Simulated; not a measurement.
**CoCl2, rutile type: one geometry, two states**

An SCF can end in more than one state. Here CoCl2, rutile type, a structure type of another compound, with these elements put in, is run from each state found earlier: which lies lowest, and what else changes?

Method: DFT, PBE, with U_eff = 6.18 eV on Co d, plane waves, PAW.

### Step 1. The structure

Symmetry: P4_2/mnm, No. 136, tetragonal system. Conventional cell: a = 5.888 Å, b = 5.888 Å, c = 3.870 Å, α = 90.00°, β = 90.00°, γ = 90.00°. Around Co (site symmetry mmm) lie 6 Cl at 2.53 Å. Cl (site symmetry m2m) is surrounded by 3 Co at 2.53 Å.

The coordinates stand in the input below.

The states: A, Co1 up, Co2 down (collinear spin); B, Co1 up, Co2 up (collinear spin). Each run reads its own saved solution as saved_state.

### Step 2. State A: the run

The input, input.yaml:

```yaml
crystal:
  lattice:
    - [5.88776999, 0.0, 0.0]
    - [0.0, 5.88776999, 0.0]
    - [0.0, 0.0, 3.87033548]
  atoms:
    - { symbol: Co, position: [0.0, 0.0, 0.0], spin: 3.0 }
    - { symbol: Co, position: [0.5, 0.5, 0.5], spin: -3.0 }
    - { symbol: Cl, position: [0.304, 0.304, 0.0] }
    - { symbol: Cl, position: [0.696, 0.696, 0.0] }
    - { symbol: Cl, position: [0.804, 0.196, 0.5] }
    - { symbol: Cl, position: [0.196, 0.804, 0.5] }
kpoints:
  mp_grid: { grid: [4, 4, 6], shift: [0, 0, 0] }
  band_path:
    path:
      - [0.0, 0.0, 0.0]
      - [0.0, 0.5, 0.0]
      - [0.5, 0.5, 0.0]
      - [0.0, 0.0, 0.0]
      - [0.0, 0.0, 0.5]
      - [0.0, 0.5, 0.5]
      - [0.5, 0.5, 0.5]
      - [0.0, 0.0, 0.5]
      - [0.0, 0.5, 0.0]
      - [0.0, 0.5, 0.5]
      - [0.5, 0.5, 0.0]
    npoints: 6
magnetization:
  spin_polarized: true
scf:
  occupations: { method: fermi_dirac, width: 0.0499 }
  lower_state_search: "off"
  max_iter: 200
hamiltonian:
  pseudopotentials: { kind: paw }
  xc: pbe
  hubbard:
    projectors: all-electron-ortho-atomic
    sites: [{ species: Co, l: d, u_eff: 6.18 }]
basis:
  ecutwfc: 420
  fft_grid_basis: typed
output:
  forces: true
  stress: true
  eigenvalues: true
  bader: true
  populations: true
  elf: true
  write_potential: true
  volumetric_format: npy
  dos:
    e_range: [-12, 8]
    de: 0.05
    projected: { site_lists: { Cl: [Cl], Co: [Co] } }
checkpoint:
  read: saved_state
```

### Step 4. State B: the run

input.yaml, as its differences from that of step 2:

```diff
@@ -7,3 +7,3 @@
     - { symbol: Co, position: [0.0, 0.0, 0.0], spin: 3.0 }
-    - { symbol: Co, position: [0.5, 0.5, 0.5], spin: -3.0 }
+    - { symbol: Co, position: [0.5, 0.5, 0.5], spin: 3.0 }
     - { symbol: Cl, position: [0.304, 0.304, 0.0] }
@@ -14,16 +14,2 @@
   mp_grid: { grid: [4, 4, 6], shift: [0, 0, 0] }
-  band_path:
-    path:
-      - [0.0, 0.0, 0.0]
-      - [0.0, 0.5, 0.0]
-      - [0.5, 0.5, 0.0]
-      - [0.0, 0.0, 0.0]
-      - [0.0, 0.0, 0.5]
-      - [0.0, 0.5, 0.5]
-      - [0.5, 0.5, 0.5]
-      - [0.0, 0.0, 0.5]
-      - [0.0, 0.5, 0.0]
-      - [0.0, 0.5, 0.5]
-      - [0.5, 0.5, 0.0]
-    npoints: 6
 magnetization:
```

(Steps that only read results are left out.)

What does the calculation give? Wanted: for each run, free energy; largest site moment; size of the net moment; gap; pressure; largest force.

**Answer**, as computed:

```
state  free energy (meV/atom)  largest site moment (μB)  size of the net moment (μB/cell)  gap (eV)  pressure (GPa)  largest force (eV/Å)  SCF cycles
    A                     0.0                      2.74                              0.00      3.20            -2.1                  0.15          11
    B                     4.7                      2.76                              6.00      3.10            -1.9                  0.15          10
```

What this shows: State A lies lowest, 4.7 meV per atom under state B. Gaps that take in a band path and gaps read on the mesh alone aren't sampled alike. Every run converged, so convergence alone does not show that a state is the lowest.

Caveats: gaps of Fe, Co and Ni magnets can come out low on these datasets.

Run times: of two timed runs behind this (inputs of 6 atoms), the shorter took 42 s of wall time and the longer 53 s, on one thread (processor not recorded). The program was a development build.
